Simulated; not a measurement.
A trial cell of Mg2ZnTe3, before relaxation:

Space group P6_3mc (No. 186). a = 4.166 Å, b = 4.166 Å, c = 20.270 Å, α = 90.00°, β = 90.00°, γ = 120.00°
```tsv
atom	site	symmetry	x	y	z
Mg	2b	3m.	0.3333	0.6667	0.3333
Mg	2b	3m.	0.3333	0.6667	0.6667
Zn	2b	3m.	0.3333	0.6667	0.0000
Te	2b	3m.	0.3333	0.6667	0.1283
Te	2b	3m.	0.3333	0.6667	0.4617
Te	2b	3m.	0.3333	0.6667	0.7950
```

Level of theory: DFT PBE, scalar-relativistic, plane waves, PAW. Cutoff 420 eV, Gaussian smearing, Γ-centred meshes. Cell and atoms relax first on a coarse mesh and then on a converged one. In between, the cell is made exact in the group found at 0.06 Å. The steps can't lower the symmetry of their start. No spin polarisation.

A guess keeps its type if space group and coordination stay and the shape of the cell changes little (axis ratios within about 15 %, angles within 6°); the volume may change.

Problem. Does it keep its structure type, or change into something else?

Solution. It keeps its type. The symmetry stays P6_3mc (No. 186). The volume per atom grows by 29.3 %, from 25.4 to 32.8 Å³. The shortest distance goes from 2.53 Å (Mg–Te and Zn–Te) to 2.68 Å (Zn–Te). The ratio c/a of the conventional cell changes by a factor of 1.02. Counting neighbours within 15 % of an atom's shortest distance, the start has Mg 4, Te 4, Zn 4 and the end Mg 4, Te 4, Zn 4.

Energies over the elements count from the elements' standard structures at the same level, with no fitted energy shifts.

Problem. At what energy does it end?

Solution. −0.727 eV/atom. It lies below the elements, which doesn't yet make it stable against other compounds or structures.

The last run used a 6×6×2 mesh (in the run's order of axes) for its 12-atom cell and Gaussian smearing of 0.02 eV. These runs have no spin–orbit coupling, which can matter for Te. The reference form of Te is held partly by dispersion forces, which this level lacks. A structure relaxed within its symmetry needn't be a true minimum.

Wall time of the runs with 12 atoms in the input, where recorded: PBE single point, 20 s; PBE cell relaxation (2 runs), 2 to 3.7 min each. They ran on one thread of Intel Xeon Platinum 8259CL (Skylake/Cascade Lake). Launch command: `dft run input.yaml --threads 1 --pin off --max-ram 2560MiB --backend cpu --events-out ev --progress --plain --runs-dir out`. The times give a sense of scale, and aren't a controlled comparison. The hosts were shared, and the program was a development build.
